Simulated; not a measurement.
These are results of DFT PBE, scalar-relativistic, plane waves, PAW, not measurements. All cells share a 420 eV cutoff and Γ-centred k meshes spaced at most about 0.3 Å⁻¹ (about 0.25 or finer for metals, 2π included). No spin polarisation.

These are static total energies at zero pressure.

Question: Which of these relaxed structures of Ga4AsN3 is the lowest in energy?
A.

```
Ga As N
1.0
     3.34949    0.00000    0.00000
     0.00000    3.34949    0.00000
     0.00000    0.00000    9.06290
Ga As N
4 1 3
Direct
  0.00000 0.00000 0.00000
  0.50000 0.50000 0.21420
  0.00000 0.00000 0.50000
  0.50000 0.50000 0.78580
  0.50000 0.50000 0.50000
  0.00000 0.00000 0.78069
  0.50000 0.50000 0.00000
  0.00000 0.00000 0.21931
```

B.

```
Ga As N
1.0
     4.85964    0.00000    0.00000
     0.00000    4.85964    0.00000
     0.00000    0.00000    4.85964
Ga As N
4 1 3
Cartesian
  1.3264 3.5333 1.3264
  1.3264 1.3264 3.5333
  3.5333 3.5333 3.5333
  3.5333 1.3264 1.3264
  0.0000 0.0000 0.0000
  0.0000 2.4298 2.4298
  2.4298 2.4298 0.0000
  2.4298 0.0000 2.4298
```

Answer: B. The other, A, lies 0.49 eV/atom higher. Forms: B P-43m; A P4/mmm. Counting As or N atoms around Ga (for each partner element, those within 1.25 times its shortest distance or 1.15 times the sum of covalent radii, where it is the nearest in units of that sum or under 1.3; a plus sign parts groups by distance over the sum of covalent radii; a slash parts the counts of unlike sites): B has Ga 4; A has Ga 4/2+4. Both come from invented guesses. The lowest form computed isn't among them: it has As and N ordered on zinc blende sites, space group P-4m2 (No. 115), 14.2 Å³/atom and lies 63 meV/atom below the best shown.

Cells relaxed within their symmetry can be saddle points. Some structure types and database cells were kept out of the candidates from the start, so a known form may be missing.
